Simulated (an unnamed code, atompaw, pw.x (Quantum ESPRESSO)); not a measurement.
## Equation-of-state test of one PAW (atompaw) potential (Mo)

```json
{
  "Element": "molybdenum",
  "Generator": "atompaw 4.2.0.5",
  "Type": "PAW",
  "Functional": "PBEsol",
  "Relativity": "scalar-relativistic",
  "Frozen core": "[Ar] 3d10",
  "Valence charge": "14",
  "Reference configuration": "4s2 4p6 4d5 5s1 5p0",
  "Partial waves": "4s (bound): rc 1.55 bohr; 5s (bound): rc 2.40 bohr; 4p (bound): rc 1.65 bohr; 5p (bound, empty): rc 2.40 bohr; 4d (bound): rc 2.40 bohr; 4d channel at 6.61 Ry: rc 2.40 bohr",
  "Local potential": "troulliermartins scheme with l = 3 at 0 Ry, radius 2.30 bohr",
  "Core correction": "smooth core density matched at 1.50 bohr",
  "Augmentation charge": "sinc compensation charge, radius 2.20 bohr; PAW radius 2.40 bohr; waves and projectors: custom rrkj gramschmidtortho"
}
```

Crystal test: fcc Mo in pw.x 7.5, no spin, 14³ k-points, Fermi–Dirac smearing 0.01 Ry, cutoffs 60/600 Ry. The lattice is a test structure that the element need not adopt, and mesh and smearing are coarse.

pw.x input:

```
&control
  calculation='scf', prefix='x', pseudo_dir='./', outdir='./tmp', tstress=.true., disk_io='low'
/
&system
  ibrav=0, nat=1, ntyp=1, ecutwfc=60, ecutrho=600, nbnd=15,
  occupations='smearing', smearing='fd', degauss=0.01
/
&electrons
  conv_thr=1e-09, mixing_beta=0.4, electron_maxstep=70
/
ATOMIC_SPECIES
Mo 1.0 Mo.UPF
CELL_PARAMETERS angstrom
  0.00000000 1.98094401 1.98094401
  1.98094401 0.00000000 1.98094401
  1.98094401 1.98094401 0.00000000
ATOMIC_POSITIONS crystal
Mo 0.0000 0.0000 0.0000
K_POINTS automatic
14 14 14 0 0 0
```

```bash
pw.x < Mo.scf.in > Mo.scf.out
```

Task: How does the run end?

Result: It converges; the pressure is 1.46 GPa against 0.18 GPa from all-electron LAPW.  The log shows:

```
     charge density cutoff     =     600.0000  Ry
     scf convergence threshold =      1.0E-09
     Exchange-correlation= SLA PW PSX PSC
     number of k points=   104  Fermi-Dirac smearing, width (Ry)=  0.0100
     iteration #  1     ecut=    60.00 Ry     beta= 0.40
     total energy              =    -359.51754197 Ry
     estimated scf accuracy    <       0.08271837 Ry
     iteration #  2     ecut=    60.00 Ry     beta= 0.40
     total energy              =    -359.52796373 Ry
     estimated scf accuracy    <       0.01744210 Ry
     iteration #  3     ecut=    60.00 Ry     beta= 0.40
     total energy              =    -359.52965809 Ry
     estimated scf accuracy    <       0.00577602 Ry
     iteration #  4     ecut=    60.00 Ry     beta= 0.40
     total energy              =    -359.52992108 Ry
     estimated scf accuracy    <       0.00003701 Ry
     iteration #  5     ecut=    60.00 Ry     beta= 0.40
     c_bands:  1 eigenvalues not converged
     total energy              =    -359.52999238 Ry
     estimated scf accuracy    <       0.00003291 Ry
     iteration #  6     ecut=    60.00 Ry     beta= 0.40
     total energy              =    -359.52999928 Ry
     estimated scf accuracy    <       0.00000381 Ry
     iteration #  7     ecut=    60.00 Ry     beta= 0.40
     total energy              =    -359.52999975 Ry
     estimated scf accuracy    <       0.00000187 Ry
     iteration #  8     ecut=    60.00 Ry     beta= 0.40
     the Fermi energy is    19.7000 ev
!    total energy              =    -359.52999995 Ry
     estimated scf accuracy    <          7.8E-10 Ry
     smearing contrib. (-TS)   =      -0.00556281 Ry
     The total energy is F=E-TS. E is the sum of the following terms:
     one-electron contribution =     -13.45348962 Ry
     hartree contribution      =      24.11532022 Ry
     xc contribution           =     -16.61967746 Ry
     ewald contribution        =    -120.02764451 Ry
     one-center paw contrib.   =    -233.53894576 Ry
     convergence has been achieved in   8 iterations
          total   stress  (Ry/bohr**3)                   (kbar)     P=       14.60
```

One of the runs behind this, made with atompaw, took 7.4 s on one thread of AMD EPYC 7R43. The command was `atompaw < Mo.input > Mo.log`. The host was shared with other jobs.
